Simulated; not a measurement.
## EuF₂, relaxed from a CdCl2-type start to space group Fm-3m (read at 0.02 Å)

**The experiment.** The Crystallography Open Database holds a cell as deposited of cubic EuF2 (space group Fm-3m), temperature not stated (1963): a = 5.796 Å, 16.23 Å³/atom.

Level of theory: DFT, PBE+U (U_eff = 6 eV on Eu 4f), scalar-relativistic, collinear spin; plane waves to 420 eV with PAW datasets, Γ-centred 8×8×8 mesh, 0.05 eV Gaussian smearing; PAW files: the program's generated set soft_2.

```
Eu F
1.0
     2.08734    1.20513    3.41354
    -2.08734    1.20513    3.41354
     0.00000   -2.41026    3.41354
Eu F
1 2
Direct
  0.00000 0.00000 0.00000
  0.24989 0.24989 0.24989
  0.75011 0.75011 0.75011
```

The start was a prototype's sites filled with these elements; the Crystallography Open Database holds the compound in this structure.

Magnetic state: ferromagnetic, site spin moments Eu 6.79 μB.

The cell above was scaled in volume, and shape and atoms were relaxed at each volume within its symmetry. Energies are counted from the cell above.

| V (Å³/atom) | ΔE (meV/atom) | P from the stress (GPa) |
| --- | --- | --- |
| 16.229 | 11.79 | 4.22 |
| 16.487 | 6.04 | 2.93 |
| 16.830 | 1.47 | 1.38 |
| 17.174 | 0.00 | -0.01 |
| 17.517 | 1.35 | -1.24 |
| 17.861 | 5.26 | -2.35 |
| 18.376 | 15.20 | -3.79 |
| 18.891 | 29.35 | -5.00 |

Task: Do the energies and the pressures agree? Compare −ΔE/ΔV between neighbouring points (1 meV/Å³ = 0.1602 GPa) with the mean of their pressures.

Result: 
```json
{"interval (Å³/atom)": "16.23 to 16.49", "−ΔE/ΔV (GPa)": "3.6", "mean P (GPa)": "3.6"}
{"interval (Å³/atom)": "16.49 to 16.83", "−ΔE/ΔV (GPa)": "2.1", "mean P (GPa)": "2.2"}
{"interval (Å³/atom)": "16.83 to 17.17", "−ΔE/ΔV (GPa)": "0.7", "mean P (GPa)": "0.7"}
{"interval (Å³/atom)": "17.17 to 17.52", "−ΔE/ΔV (GPa)": "-0.6", "mean P (GPa)": "-0.6"}
{"interval (Å³/atom)": "17.52 to 17.86", "−ΔE/ΔV (GPa)": "-1.8", "mean P (GPa)": "-1.8"}
{"interval (Å³/atom)": "17.86 to 18.38", "−ΔE/ΔV (GPa)": "-3.1", "mean P (GPa)": "-3.1"}
{"interval (Å³/atom)": "18.38 to 18.89", "−ΔE/ΔV (GPa)": "-4.4", "mean P (GPa)": "-4.4"}
```
They differ by 0.03 GPa at most.

Task: What do the two routes give for V0, B0 and B0′?

Result: A third-order Birch–Murnaghan fit of the energies: V0 = 17.17 Å³/atom, B0 = 66 GPa, B0′ = 4.7. A polynomial of P in ln V, with B = −dP/d ln V at P = 0: V0 = 17.17 Å³/atom, B0 = 66 GPa, B0′ = 4.7.

B0·V0 = 65.5 GPa × 17.17 Å³ = 7.02 eV/atom sets the scale: near the minimum ΔE ≈ ½ B0 V0 x², with x = V/V0 − 1, and a pressure of 0.7 GPa squeezes the volume by about 1 %. At the ends of the curve: x = −5.5 % predicts 10.6 meV/atom and the run gives 11.8; x = +10.0 % predicts 35.2 meV/atom and the run gives 29.3. The curve is steeper than the parabola on the compressed side and flatter on the expanded side: the bulk modulus rises with pressure.

**Comparison.** The computed cell (5.907 Å, 17.17 Å³/atom) differs from the database's by +5.8 % in volume, about +1.9 % in length. PBE tends to overestimate volumes, and a Hubbard U, which takes the open shell out of the bonding, usually adds to that.

These numbers lack spin–orbit coupling. The run wasn't fully tested for a lower electronic state. Site moments are of spin, integrated over atomic spheres. The moments were started parallel, and the real magnetic order may be another.

The Eu spin moment of 6.79 μB points to divalent europium with a half-filled 4f shell, so EuF₂ behaves much like an ionic alkaline-earth fluoride in the fluorite structure. The shape of the energy curve follows from that bonding. Short-range repulsion between the filled outer shells of Eu²⁺ and F⁻ climbs steeply as the ions approach, while the Coulomb attraction changes slowly, so the lattice stiffens under compression and softens on expansion.

The agreement between energies and stresses supports the numerical soundness of the equation of state, but not its absolute volume. At the database volume the calculated crystal is still under 4.22 GPa, so the B0 of 66 GPa belongs to an expanded lattice and probably lies below that of the real crystal. Part of the volume difference may also come from the sample, since excess fluorine with some smaller Eu³⁺ contracts the fluorite cell. Because only this structure was compressed, the curve cannot locate a transition to the denser cotunnite type known for related difluorides.

Run times: 8 of the runs behind this (inputs of 3 atoms) took 15 to 29 s of wall time each (median 17 s), on 2 threads of Arm Neoverse V1. Launch command: `dft run input.yaml --threads 2 --pin off --max-ram 2662MiB --backend cpu --events-out ev --progress --plain --runs-dir out`. The hosts were shared, and the program was a development build.
